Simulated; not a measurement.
An input and the part of its output that reports the observables at the nuclei.

The cell is a measured structure from the Crystallography Open Database (COD) whose atoms were relaxed with PBE, the cell held.

```yaml
crystal:
  lattice:
    - [5.021, 0.0, 0.0]
    - [-2.5105, 4.3483135524, 0.0]
    - [0.0, 0.0, 11.229]
  atoms:
    - { symbol: Fe, position: [0.45286479, 0.0, 0.3333333333], spin: 5.0 }
    - { symbol: Fe, position: [0.0, 0.45286479, 0.6666666667], spin: 5.0 }
    - { symbol: Fe, position: [0.54713521, 0.54713521, 0.0], spin: 5.0 }
    - { symbol: P, position: [0.4507533513, 0.0, 0.8333333333] }
    - { symbol: P, position: [0.0, 0.4507533513, 0.1666666667] }
    - { symbol: P, position: [0.5492466487, 0.5492466487, 0.5] }
    - { symbol: O, position: [0.4133514938, 0.3249994155, 0.3932122153] }
    - { symbol: O, position: [0.6750005845, 0.0883520783, 0.7265455487] }
    - { symbol: O, position: [0.9116479217, 0.5866485062, 0.059878882] }
    - { symbol: O, position: [0.3249994155, 0.4133514938, 0.6067877847] }
    - { symbol: O, position: [0.0883520783, 0.6750005845, 0.2734544513] }
    - { symbol: O, position: [0.5866485062, 0.9116479217, 0.940121118] }
    - { symbol: O, position: [0.4044306152, 0.2701808983, 0.871484863] }
    - { symbol: O, position: [0.7298191017, 0.1342497169, 0.2048181964] }
    - { symbol: O, position: [0.8657502831, 0.5955693848, 0.5381515297] }
    - { symbol: O, position: [0.2701808983, 0.4044306152, 0.128515137] }
    - { symbol: O, position: [0.1342497169, 0.7298191017, 0.7951818036] }
    - { symbol: O, position: [0.5955693848, 0.8657502831, 0.4618484703] }
magnetization:
  spin_polarized: true
kpoints:
  mp_grid: { grid: [6, 6, 2] }
scf:
  occupations: { method: fermi_dirac, width: 0.02 }
hamiltonian:
  xc: lda
  pseudopotentials: { kind: paw }
output:
  forces: true
  stress: true
  populations: true
  efg:
    quadrupole_moments_barn: { Fe: 0.16, O: -0.02558 }
    contact_densities: true
  write_density: true
  write_potential: true
  elf: true
  volumetric_format: npy
```

The quadrupole moment typed for Fe is that of the 14.4 keV Mössbauer state of ⁵⁷Fe; the ground state has I = 1/2 and no quadrupole moment.

```sh
dft run input.yaml --threads 4 --pin off --max-ram 10240MiB --backend cpu --events-out ev --progress --plain --runs-dir out
```

Of the output, the block on the nuclei alone is shown; the set-up, the SCF iterations, energies, forces and stress are cut. One atom of each set with nearly equal values is shown.

```
--- PAW observables at the nuclei: V_zz in 10²¹ V/m², potentials from the cell's mean, atoms counted from 1 ---
  atom   1  Fe V_zz =    +2.530016   η = 0.1975   by run symmetry: allowed   C_q = +9.7881 MHz
            electrostatic potential = -3197.539607 V   contact ρ = 99994.873120 e/Å³   contact ρ_s (e/Å³): all electrons -3.775383, valence +6.270470
  atom   4  P  V_zz =    -0.335940   η = 0.0530   by run symmetry: allowed
            electrostatic potential = -1487.866526 V   contact ρ = 15867.018445 e/Å³   contact ρ_s (e/Å³): all electrons +0.825938, valence +0.814982
  atom   7  O  V_zz =    +9.111858   η = 0.2264   by run symmetry: allowed   C_q = -5.6359 MHz
            electrostatic potential = -618.673353 V   contact ρ = 2124.174173 e/Å³   contact ρ_s (e/Å³): all electrons +0.762713, valence +1.092750
  atom  13  O  V_zz =    +9.015649   η = 0.2220   by run symmetry: allowed   C_q = -5.5764 MHz
            electrostatic potential = -618.683762 V   contact ρ = 2124.215988 e/Å³   contact ρ_s (e/Å³): all electrons +0.828771, valence +1.152644
```

At this cell the LDA pressure is -6 GPa, so with LDA the cell would shrink if it were relaxed. The largest force is 0.5 eV/Å, so the atoms aren't at the calculated equilibrium and relaxing them would move these values. Runs of this kind can end above the lowest electronic state. The program didn't check the stability of this electronic state in full, so a lower one may lie near. Measured FePO4 orders antiferromagnetically, but in this run all moments are parallel, as the start or the cell imposes: fields and spin densities carried over to other atoms belong to this order alone, and gaps, moments and gradients can differ too.

Cost: a run of the calculation behind this (18 atoms in its input) took 34 s of wall time on 4 threads of Intel Xeon Platinum 8488C (Sapphire Rapids), with a peak memory of 1.1 GiB. The host was shared, so the time is rough. The program was a development build.
